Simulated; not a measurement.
Input

```yaml
crystal:
  lattice:
    - [-4.3411536567, 4.3411536567, 4.3411536567]
    - [4.3411536567, -4.3411536567, 4.3411536567]
    - [4.3411536567, 4.3411536567, -4.3411536567]
  atoms:
    - { symbol: Mn, position: [0.363614871, 1.0, 1.0], spin: -2.464 }
    - { symbol: Mn, position: [0.6114372541, 0.3225885158, 0.0], spin: 0.609 }
    - { symbol: Mn, position: [0.6114372541, 0.0, 0.3225885158], spin: 0.609 }
    - { symbol: Mn, position: [0.8049158419, 0.6270572115, 0.0], spin: -0.191 }
    - { symbol: Mn, position: [0.8049158419, 1.0, 0.6270572115], spin: -0.191 }
    - { symbol: Mn, position: [0.8221413696, 0.1950841581, 0.1950841581], spin: -0.191 }
    - { symbol: Mn, position: [1.0, 0.363614871, 1.0], spin: -2.464 }
    - { symbol: Mn, position: [0.3225885158, 0.6114372541, 1.0], spin: 0.609 }
    - { symbol: Mn, position: [1.0, 0.6114372541, 0.3225885158], spin: 0.609 }
    - { symbol: Mn, position: [0.6270572115, 0.8049158419, 0.0], spin: -0.191 }
    - { symbol: Mn, position: [0.0, 0.8049158419, 0.6270572115], spin: -0.191 }
    - { symbol: Mn, position: [0.1950841581, 0.8221413696, 0.1950841581], spin: -0.191 }
    - { symbol: Mn, position: [1.0, 1.0, 0.363614871], spin: -2.464 }
    - { symbol: Mn, position: [1.0, 0.3225885158, 0.6114372541], spin: 0.609 }
    - { symbol: Mn, position: [0.3225885158, 1.0, 0.6114372541], spin: 0.609 }
    - { symbol: Mn, position: [1.0, 0.6270572115, 0.8049158419], spin: -0.191 }
    - { symbol: Mn, position: [0.6270572115, 1.0, 0.8049158419], spin: -0.191 }
    - { symbol: Mn, position: [0.1950841581, 0.1950841581, 0.8221413696], spin: -0.191 }
    - { symbol: Mn, position: [0.0, 0.0, 0.0], spin: 3.084 }
    - { symbol: Mn, position: [0.636385129, 0.636385129, 0.636385129], spin: -2.464 }
    - { symbol: Mn, position: [0.3885627459, 0.3885627459, 0.7111512617], spin: 0.609 }
    - { symbol: Mn, position: [0.7111512617, 0.3885627459, 0.3885627459], spin: 0.609 }
    - { symbol: Mn, position: [0.3885627459, 0.7111512617, 0.3885627459], spin: 0.609 }
    - { symbol: Mn, position: [0.6774114842, 0.6774114842, 0.2888487383], spin: 0.609 }
    - { symbol: Mn, position: [0.2888487383, 0.6774114842, 0.6774114842], spin: 0.609 }
    - { symbol: Mn, position: [0.6774114842, 0.2888487383, 0.6774114842], spin: 0.609 }
    - { symbol: Mn, position: [0.3729427885, 0.3729427885, 0.1778586304], spin: -0.191 }
    - { symbol: Mn, position: [0.1778586304, 0.3729427885, 0.3729427885], spin: -0.191 }
    - { symbol: Mn, position: [0.3729427885, 0.1778586304, 0.3729427885], spin: -0.191 }
hamiltonian:
  xc: revpbe
  pseudopotentials:
    kind: paw
    paw:
      Mn: "pseudopotentials/Mn.paw"
basis:
  ecutwfc: 420
  fft_grid_basis: typed
kpoints:
  mp_grid: { grid: [4, 4, 4], shift: [0, 0, 0] }
magnetization:
  spin_polarized: true
scf:
  occupations: { method: fermi_dirac, width: 0.05 }
```

and its output:

```
Engine: dft, x86_64-unknown-linux-gnu
Pseudopotentials: kind: paw
Pseudopotential: Mn, paw, valence charge 15, recommended cutoff 420 eV (normal) 
Functional definition: revPBE
  parameter kappa = 1.245
  parameter beta = 0.06672455060314922
  exchange = pbe_x(kappa = kappa, mu = beta*pi^2/3)
  correlation = pbe_c(beta = beta)
Crystal: 29 atoms, lattice volume = 327.247 Å³
Basis set: ecut = 420 eV, 6459 PW (Γ)
Bands: 275, of which v1, the nominal top of the filled ones, is band 218 counted from 1 (217 counted from 0)
Symmetry: 24 space group operations
Space group: I-43m (ITA 217), of the structure as read, at distance tolerance 6.9e-5 Å
Magnetic group: BNS 217.78 (UNI 1580), of the structure as read, at distance tolerance 6.9e-5 Å
k-points: 8 of 64 (time reversal used)
Non-local potential: Mn, projectors of the file, l = 0: 3, l = 1: 2, l = 2: 3, l = 3: 1
PAW form: soft (Blöchl's): semilocal exchange-correlation on the pseudo side does not see the compensation charge
PAW frozen core: Mn, regenerated for the run's functional, and the local potential with it (the file was generated under x = pbe(κ = 0.804, μ = 0.2195149727645171), c = pbe(β = 0.06672455060314922))
PAW one-centre angular grid: Mn, 590 points (default); XC on 64 Gauss nodes
Initial density: superposition of atomic densities (chi_scale 0.1, normalization cell)
Starting moments: Σ|m| = 22.54 μB on 29 of 29 sites
Initial wavefunctions: pseudopotential atomic-orbital guess
Functional: x = revpbe(κ = 1.245, μ = 0.2195149727645171), c = pbe(β = 0.06672455060314922)
SCF iter   1: F=—  HF=-113161.735376 eV  |F-HF|=—  |Δ(HF+E_count)|=         —  Δρ=6.64e-2 (↑6.64e-2 ↓6.57e-2)  dr2=3.83e1  dr2_m=6.68e-1  M=-1.468 μB ∫|m|=19.406 μB  β_m=0.30  ethr=3.10e-3  ⟨swp⟩=3.4  Hψ=12193  notcnv=0  defer=4
Mixer restart at iter 1: flushing history
spin=Collinear: Kerker preconditioning applied to the charge; magnetization (m = ρ↑ − ρ↓) channel mixes plain (no charge-response kernel on spin).
SCF iter   2: F=—  HF=-113146.180619 eV  |F-HF|=—  |Δ(HF+E_count)|=    1.56e1  Δρ=2.91e-2 (↑2.87e-2 ↓2.91e-2)  dr2=8.24e0  dr2_m=1.76e-1  M=-1.412 μB ∫|m|=20.073 μB  β_m=0.40  ethr=3.10e-3  ⟨swp⟩=3.0  Hψ=7579  notcnv=0  defer=349
SCF iter   3: F=—  HF=-113155.005621 eV  |F-HF|=—  |Δ(HF+E_count)|=    8.83e0  Δρ=1.09e-2 (↑1.05e-2 ↓1.09e-2)  dr2=1.19e0  dr2_m=7.46e-2  M=-1.427 μB ∫|m|=20.679 μB  β_m=0.70  ethr=1.89e-3  ⟨swp⟩=2.3  Hψ=6480  notcnv=0  defer=345
SCF iter   4: F=—  HF=-113162.198492 eV  |F-HF|=—  |Δ(HF+E_count)|=    7.19e0  Δρ=6.59e-3 (↑6.59e-3 ↓6.47e-3)  dr2=5.66e-1  dr2_m=3.14e-2  M=-1.528 μB ∫|m|=21.235 μB  β_m=0.85  ethr=2.73e-4  ⟨swp⟩=3.7  Hψ=7997  notcnv=0  defer=212
SCF iter   5: F=—  HF=-113162.332065 eV  |F-HF|=—  |Δ(HF+E_count)|=   1.34e-1  Δρ=7.38e-3 (↑7.27e-3 ↓7.38e-3)  dr2=3.45e-1  dr2_m=5.04e-2  M=-1.625 μB ∫|m|=21.744 μB  β_m=0.67  ethr=1.30e-4  ⟨swp⟩=4.4  Hψ=8093  notcnv=0  defer=213
SCF iter   6: F=—  HF=-113162.344305 eV  |F-HF|=—  |Δ(HF+E_count)|=   1.22e-2  Δρ=2.62e-3 (↑2.29e-3 ↓2.62e-3)  dr2=2.97e-2  dr2_m=8.56e-3  M=-1.621 μB ∫|m|=21.858 μB  β_m=0.83  ethr=7.93e-5  ⟨swp⟩=3.4  Hψ=9051  notcnv=0  defer=194
SCF iter   7: F=—  HF=-113162.390871 eV  |F-HF|=—  |Δ(HF+E_count)|=         —  Δρ=5.94e-3 (↑4.35e-3 ↓5.94e-3)  dr2=1.42e-2  dr2_m=7.73e-2  M=-1.650 μB ∫|m|=23.052 μB  β_m=0.83  ethr=6.83e-6  ⟨swp⟩=2.0  Hψ=8508  notcnv=0  defer=194
Mixer restart at iter 7: flushing history
SCF iter   8: F=—  HF=-113162.381608 eV  |F-HF|=—  |Δ(HF+E_count)|=   9.26e-3  Δρ=3.02e-3 (↑3.02e-3 ↓1.64e-3)  dr2=2.14e-2  dr2_m=1.18e-2  M=-1.541 μB ∫|m|=23.347 μB  β_m=0.92  ethr=3.27e-6  ⟨swp⟩=2.2  Hψ=8494  notcnv=0  defer=194
SCF iter   9: F=—  HF=-113162.392261 eV  |F-HF|=—  |Δ(HF+E_count)|=   1.07e-2  Δρ=4.66e-3 (↑1.44e-3 ↓4.66e-3)  dr2=3.13e-2  dr2_m=2.55e-2  M=-1.620 μB ∫|m|=23.833 μB  β_m=0.78  ethr=3.27e-6  ⟨swp⟩=2.4  Hψ=8414  notcnv=0  defer=194
SCF iter  10: F=—  HF=-113162.383849 eV  |F-HF|=—  |Δ(HF+E_count)|=   8.41e-3  Δρ=9.86e-4 (↑9.86e-4 ↓6.87e-4)  dr2=3.05e-3  dr2_m=1.59e-3  M=-1.503 μB ∫|m|=24.120 μB  β_m=0.95  ethr=3.27e-6  ⟨swp⟩=2.0  Hψ=8613  notcnv=0  defer=197
SCF iter  11: F=—  HF=-113162.383828 eV  |F-HF|=—  |Δ(HF+E_count)|=   2.07e-5  Δρ=7.45e-4 (↑7.45e-4 ↓5.00e-4)  dr2=1.71e-3  dr2_m=6.15e-4  M=-1.497 μB ∫|m|=24.327 μB  β_m=0.89  ethr=7.01e-7  ⟨swp⟩=2.0  Hψ=7660  notcnv=0  defer=198
SCF iter  12: F=—  HF=-113162.383485 eV  |F-HF|=—  |Δ(HF+E_count)|=   3.43e-4  Δρ=2.65e-4 (↑2.65e-4 ↓2.04e-4)  dr2=7.59e-4  dr2_m=4.85e-5  M=-1.496 μB ∫|m|=24.358 μB  β_m=0.94  ethr=3.93e-7  ⟨swp⟩=2.0  Hψ=7381  notcnv=0  defer=196
SCF iter  13: F=—  HF=-113162.383464 eV  |F-HF|=—  |Δ(HF+E_count)|=   2.09e-5  Δρ=2.13e-4 (↑2.13e-4 ↓5.11e-5)  dr2=1.16e-4  dr2_m=3.35e-5  M=-1.492 μB ∫|m|=24.334 μB  β_m=0.96  ethr=1.75e-7  ⟨swp⟩=2.0  Hψ=6789  notcnv=0  defer=197
SCF iter  14: F=—  HF=-113162.383480 eV  |F-HF|=—  |Δ(HF+E_count)|=   1.58e-5  Δρ=2.21e-4 (↑9.98e-5 ↓2.21e-4)  dr2=2.25e-4  dr2_m=2.53e-5  M=-1.486 μB ∫|m|=24.352 μB  β_m=0.81  ethr=2.67e-8  ⟨swp⟩=2.0  Hψ=8009  notcnv=0  defer=196
SCF iter  15: F=—  HF=-113162.383479 eV  |F-HF|=—  |Δ(HF+E_count)|=   9.35e-7  Δρ=6.37e-5 (↑3.67e-5 ↓6.37e-5)  dr2=2.01e-5  dr2_m=2.68e-6  M=-1.487 μB ∫|m|=24.375 μB  β_m=0.91  ethr=2.67e-8  ⟨swp⟩=2.0  Hψ=6862  notcnv=0  defer=196
SCF iter  16: F=—  HF=-113162.383478 eV  |F-HF|=—  |Δ(HF+E_count)|=   6.81e-7  Δρ=1.47e-5 (↑4.97e-6 ↓1.47e-5)  dr2=8.66e-7  dr2_m=1.06e-7  M=-1.488 μB ∫|m|=24.380 μB  β_m=0.85  ethr=4.63e-9  ⟨swp⟩=2.0  Hψ=7458  notcnv=0  defer=196
SCF iter  17: F=—  HF=-113162.383478 eV  |F-HF|=—  |Δ(HF+E_count)|=   9.39e-8  Δρ=9.05e-6 (↑9.05e-6 ↓5.28e-6)  dr2=3.97e-7  dr2_m=6.43e-8  M=-1.488 μB ∫|m|=24.381 μB  β_m=0.88  ethr=1.99e-10  ⟨swp⟩=2.0  Hψ=7760  notcnv=0  defer=196
SCF iter  18: F=—  HF=-113162.383478 eV  |F-HF|=—  |Δ(HF+E_count)|=   1.05e-8  Δρ=3.41e-6 (↑3.41e-6 ↓1.17e-6)  dr2=2.34e-8  dr2_m=1.34e-8  M=-1.488 μB ∫|m|=24.381 μB  β_m=0.94  ethr=9.13e-11  ⟨swp⟩=2.0  Hψ=5832  notcnv=0  defer=196
SCF iter  19: F=—  HF=-113162.383478 eV  |F-HF|=—  |Δ(HF+E_count)|=   8.34e-9  Δρ=2.88e-6 (↑2.88e-6 ↓2.50e-6)  dr2=1.29e-7  dr2_m=3.33e-10  M=-1.488 μB ∫|m|=24.381 μB  β_m=0.94  ethr=5.38e-12  ⟨swp⟩=2.0  Hψ=6947  notcnv=0  defer=196
SCF iter  20: F=-113162.383478 eV  HF=-113162.383478 eV  |F-HF|=2.36e-8  |Δ(HF+E_count)|=   4.95e-9  Δρ=1.23e-6 (↑1.23e-6 ↓1.23e-6)  dr2=2.48e-8  dr2_m=4.87e-11  M=-1.489 μB ∫|m|=24.381 μB  ethr=5.38e-12  ⟨swp⟩=1.0  Hψ=10472  notcnv=0
SCF 1 converged in 20 iterations: F = -113162.383478 eV  dr2 = 2.48e-8
SCF converged after 20 iterations
Magnetization: -1.4885 μB (216.7557 up, 218.2443 down)
Absolute magnetization: 24.5260 μB (∫|ρ↑−ρ↓|, with the PAW one-centre terms)
Spin contamination: 9.4810 ħ² per cell (⟨S²⟩ above its minimum at these occupations)
Per-site moments (μB) at R_I (Å): [(-2.4578369195523093, 1.0388502968882805), (0.6138747800180337, 0.9349391760160575), (0.6138747800180341, 0.9349391760160575), (-0.1893678398449009, 0.9008428755467645), (-0.18936783984490113, 0.9008428755467645), (-0.1893678398449011, 0.900842875546765), (-2.4578369195523107, 1.0388502968882805), (0.6138747800180332, 0.9349391760160575), (0.6138747800180331, 0.9349391760160575), (-0.18936783984490038, 0.9008428755467645), (-0.18936783984490074, 0.9008428755467645), (-0.18936783984490127, 0.900842875546765), (-2.457836919552305, 1.0388502968882805), (0.6138747800180332, 0.9349391760160575), (0.6138747800180339, 0.9349391760160575), (-0.1893678398449004, 0.9008428755467645), (-0.18936783984490008, 0.9008428755467645), (-0.1893678398449009, 0.900842875546765), (3.085439796783861, 1.112445843436496), (-2.457836919552309, 1.0388502968882802), (0.613874780018034, 0.934939176016058), (0.6138747800180336, 0.9349391760160582), (0.6138747800180333, 0.9349391760160582), (0.613874780018032, 0.9349391760160575), (0.613874780018032, 0.9349391760160575), (0.6138747800180321, 0.9349391760160575), (-0.18936783984490085, 0.900842875546765), (-0.189367839844901, 0.900842875546765), (-0.18936783984490121, 0.900842875546765)]
Free energy (F): -113162.383478 eV
Harris-Foulkes:  -113162.383478 eV  (|F-HF|=2.36e-8)
Internal energy: -113162.120135 eV  (E = F + TS)
E sigma→0 (E₀):  -113162.251807 eV
Entropy (-TS):   -0.263343 eV (-9.081 meV/atom)
Fermi energy:    19.373657 eV
--- Per-component energies (eV) ---
  E_band       = -5006.677492
  E_kinetic    = 8907.566269
  E_local      = -47204.348799  (includes V_loc(G=0)·N_el)
  E_nonlocal   = 6860.312447
  E_hartree    = 19608.129572
  E_xc         = -3347.386753
  E_vxc        = -4285.026434  (∫ρ·V_xc dr)
  E_paw        = -37702.456273  (= ΣΔE_a)
  E_vpaw       = -8501.437681  (= ΣTr[D̂ρ^β])
  E_aug_tail   = -0.000272  (compensation charges beyond the density's cutoff)
  E_ewald      = -60282.905908
  E_core_change = -1.030420  (= ΣΔE_core)
  E_smearing   = -0.263343  (= −TS)
  E_closure    = -0.000000  (closes the sum)
  Σ components = -113162.383478   (vs F -113162.383478, Δ=0.00e0)
```

Run time: the run behind this (29 atoms in its input) took 96 s of wall time on 8 threads (processor not recorded). The program was a development build.
